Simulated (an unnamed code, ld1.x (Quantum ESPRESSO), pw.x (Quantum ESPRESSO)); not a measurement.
## Ru: does the TM potential hold in the solid?

ld1.x (Quantum ESPRESSO) 7.5 input, shortened:

```
&input
   title='Ru', zed=44., rel=1, dft='PBE', iswitch=3,
   config='[Kr] 4d7 5s0 5p1'
 /
 &inputp
   pseudotype=2, tm=.true., lloc=-2, rcloc=2.95,
   nlcc=.false.
 /
3
5S  1  0   0.00   0.00  2.00  2.00  0.0
5P  2  1   1.00   0.00  3.85  3.85  0.0
4D  3  2   7.00   0.00  1.85  1.85  0.0
 &test
   configts(1)='4d7 5s0 5p1'
 /
```

Atomic tests: cutoffs needed: 50 Ry and 55 Ry (the cutoffs (Ry, on a coarse ladder) from which the occupation-weighted sum of valence levels, in a spherical-Bessel basis at the reference potential, stays within 10 and 1 mRy of its value at 400 Ry); ghost test: no extra level below or beside the all-electron valence levels (s, p, d, f tested) (spherical-Bessel basis up to 400 Ry, 20 bohr box); largest excitation error: -361 meV (all-electron minus pseudo) for 4d5 5s0 5p0, out of 7 test configurations.

Crystal test: bcc Ru in pw.x 7.5, no spin, 15³ k-points, Fermi–Dirac smearing 0.01 Ry, cutoffs 70/280 Ry. The reference is all-electron LAPW (unnamed code) with the same functional, mesh and smearing; V0 and B0 come from Birch–Murnaghan fits to the pressures at five volumes. Errors are pseudo minus all-electron; Δ is the rms difference of the E(V) curves that follow from these fits, minima aligned, over ±6 % about the mean V0. Mesh and smearing are coarse, so the numbers serve the comparison and aren't converged zero-temperature values; the lattice is a test structure that the element need not adopt.

All-electron: a0 = 3.056 Å (V0 = 14.28 Å³/atom), B0 = 274.2 GPa.

Q: How far does the potential miss the all-electron equation of state?

A: mean pressure error (GPa): +19.49. The pressure does not cross zero within the volumes sampled, so no fit is given. The largest radius (3.85 bohr) exceeds half the bond length (2.50 bohr), so the spheres overlap, which is one possible source of error among others. This is a poor potential for the solid.

```tsv
V (Å³/atom)	P all-electron (GPa)	P pseudo (GPa)
13.482	18.03	41.90
13.837	9.23	30.64
14.192	1.63	20.87
14.547	-4.93	12.38
14.902	-10.59	5.01
```

Q: At the middle volume, how do free energy and pressure move when the wave cutoff is lowered (ecutrho kept at four times it)?

A:

```csv
cutoff (Ry),shift of F (meV/atom),shift of P (GPa)
32,+3031.1,-142.72
42,+363.2,-28.00
56,+4.7,-0.46
```

The run at the middle volume (120 k-points, 8 iterations) took about 12 s on one core of a shared host (Neoverse-V2, 96 threads, 742 GiB, load 57).
